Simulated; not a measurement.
Computed with DFT PBE, scalar-relativistic, plane waves, PAW. Cutoff 420 eV, Γ-centred meshes of about 0.25 Å⁻¹ or finer for metals and 0.3 Å⁻¹ for insulators (2π included), Gaussian smearing. No spin polarisation.

Relaxed forms of Be2CdS3:

Cell 1.

```
CELL_PARAMETERS angstrom
-1.80789 5.50375 2.64935
1.80789 -5.50375 2.64935
1.80789 5.50375 -2.64935
ATOMIC_POSITIONS crystal
Be 0.67372 0.00157 0.67215
Be 0.32942 0.00157 0.32785
Cd 0.00901 0.00901 0.00000
S 0.09134 0.28107 0.81027
S 0.47079 0.28107 0.18973
S 0.67571 0.17571 0.50000
```

Cell 2.

```
CELL_PARAMETERS angstrom
5.51951 -3.19167 0.00000
5.51951 3.19167 0.00000
0.00000 0.00000 5.97283
ATOMIC_POSITIONS crystal
Be 0.48551 0.16837 0.50451
Be 0.83163 0.51449 0.50451
Be 0.51449 0.83163 0.00451
Be 0.16837 0.48551 0.00451
Cd 0.17837 0.82163 0.49927
Cd 0.82163 0.17837 0.99927
S 0.54857 0.83652 0.36125
S 0.16348 0.45143 0.36125
S 0.78346 0.21654 0.42422
S 0.45143 0.16348 0.86125
S 0.83652 0.54857 0.86125
S 0.21654 0.78346 0.92422
```

Problem. Order them by Kohn–Sham gap, widest first, and say which is lowest in energy.

Solution. Gaps on the mesh: 3.08 eV for cell 2, 2.68 eV for cell 1. Lowest in energy is cell 2; cell 1 lies 21 meV/atom higher. The lowest form also has the widest gap. Counting S atoms around Be and Cd (those within 1.25 times the shortest such distance or 1.15 times the sum of covalent radii): cell 1 (Imm2, 17.6 Å³/atom) has Be 4, Cd 4; cell 2 (Cmc2_1, 17.5 Å³/atom) has Be 4, Cd 4.

Gaps are read on each cell's k mesh and can be smaller between its points; Kohn–Sham gaps at this level usually fall short of measured ones. With atoms moved at random, cell 1 and cell 2 came back. Some structure types and database cells were kept out of the candidates from the start, so a known form may be missing.

Wall-clock times, where recorded: PBE cell relaxation (2 runs, 6 to 12 atoms), 81 to 95 s each on one thread; PBE phonon run, 5.5 min on 3 threads. They ran on Arm Neoverse V1. Launch command of the longest: `dft run input.yaml --threads 3 --pin off --max-ram 7680MiB --backend cpu --events-out ev --progress --plain --runs-dir out`. This isn't a like-for-like benchmark. The hosts were shared, so the times are rough. The program was a development build.
